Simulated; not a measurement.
# Calculated with an electronic-structure code: FeP, single run

input.yaml:

```yaml
crystal:
  lattice:
    - [5.02101212, 2.51050606, 2.51050606]
    - [2.51050606, 5.02101212, 2.51050606]
    - [2.51050606, 2.51050606, 5.02101212]
  atoms:
    - { symbol: Fe, position: [0.0, 0.0, 0.0], spin: 2.6 }
    - { symbol: Fe, position: [0.5, 0.5, 0.5], spin: 2.6 }
    - { symbol: P, position: [0.25, 0.25, 0.25] }
    - { symbol: P, position: [0.75, 0.75, 0.75] }
kpoints:
  mp_grid: { grid: [6, 6, 6], shift: [0, 0, 0] }
magnetization:
  spin_polarized: true
scf:
  occupations: { method: fermi_dirac }
  mixing: { algorithm: anderson, beta: 1.5, ndim: 1, preconditioner: none }
  max_iter: 60
hamiltonian:
  pseudopotentials: { kind: paw }
  xc: pbe
basis:
  ecutwfc: 420
output:
  forces: true
  stress: true
  eigenvalues: true
```

Launch command:

```bash
dft run input.yaml --threads 1 --pin off --max-ram 2560MiB --backend cpu --events-out ev --progress --plain --runs-dir out
```

Origin of the cell: a known structure type with other elements, at an estimated volume, so it need not be a known compound.

Output:

```
Error: invalid value for `scf.mixing.beta`: must be finite and in (0, 1]; got 1.5
```

Why did it fail?

It holds mixing far too strong: `scf.mixing` typed as { algorithm: anderson, beta: 1.5, ndim: 1, preconditioner: none }. The input was rejected before any iteration.

Timing: the run behind this (4 atoms in its input) lasted 0.01 s of wall time on one thread of Intel Xeon 6975P-C (Granite Rapids). The host was shared, and the program was a development build.
